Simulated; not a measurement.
Method: DFT PBE, scalar-relativistic, plane waves, PAW. Settings: cutoff 420 eV, Γ-centred meshes spaced at most about 0.3 Å⁻¹, and about 0.25 Å⁻¹ or finer for metals (2π included), Gaussian smearing. No spin polarisation in the final relaxations.

All energies are static (0 K, no zero-point motion).

Two relaxed structures of Ca₂GeN₂:

A. Space group P-3m1 (No. 164), trigonal, a = 4.196 Å, c = 5.911 Å. Ca is surrounded by 3 N at 2.49 Å and 3 Ge at 2.95 Å; around Ge lie 2 N at 2.26 Å and 6 Ca at 2.95 Å; N has 1 N at 1.38 Å, 1 Ge at 2.26 Å and 3 Ca at 2.49 Å.

B. Space group P-3m1 (No. 164), trigonal, a = 4.162 Å, c = 5.438 Å. Around Ca lie 4 N at 2.42–2.53 Å, 3 Ge at 2.89 Å and 1 N at 2.91 Å; Ge is surrounded by 6 N at 2.73 Å and 6 Ca at 2.89 Å; N has 4 Ca at 2.42–2.53 Å, 3 Ge at 2.73 Å and 1 Ca at 2.91 Å.

Question: Which form is favoured at zero pressure, and by what margin per atom?

Answer: A is lower, by 15 meV/atom. A has space group P-3m1 (No. 164), 18.0 Å³/atom and no gap on its mesh; B has space group P-3m1 (No. 164), 16.3 Å³/atom and no gap. Counting Ge or N atoms around Ca (for each partner element, those within 1.25 times its shortest distance or 1.15 times the sum of covalent radii, where it is the nearest in units of that sum or under 1.3; a plus sign parts groups by distance over the sum of covalent radii), A has Ca 6 and B has Ca 7+1. A holds N–N pairs (shortest 1.38 Å); in B the shortest N–N distance is 3.54 Å. The lower one is the more open, so pressure narrows the difference. Both come from invented guesses. A third cell relaxed alike, in P-3m1, lies 166 meV/atom below the lower of the two. The part of the Crystallography Open Database at hand lists Ca2GeN2 in space group No. 135, which no cell shown has.

For metals, differences of a few meV/atom aren't resolved. The zero gap of P-3m1 at 16.3 Å³/atom may come from the functional, which often closes small gaps. Cells relaxed within their symmetry can be saddle points.

Timing: 3 of the runs behind this (PBE cell relaxation; inputs of 5 atoms) took 90 s to 2.1 min of wall time each, on one thread of AMD EPYC 7R43 (Zen 3). Launch command: `dft run input.yaml --threads 1 --pin off --max-ram 2560MiB --backend cpu --events-out ev --progress --plain --runs-dir out`. The hosts were shared, so the times are rough. The program was a development build.
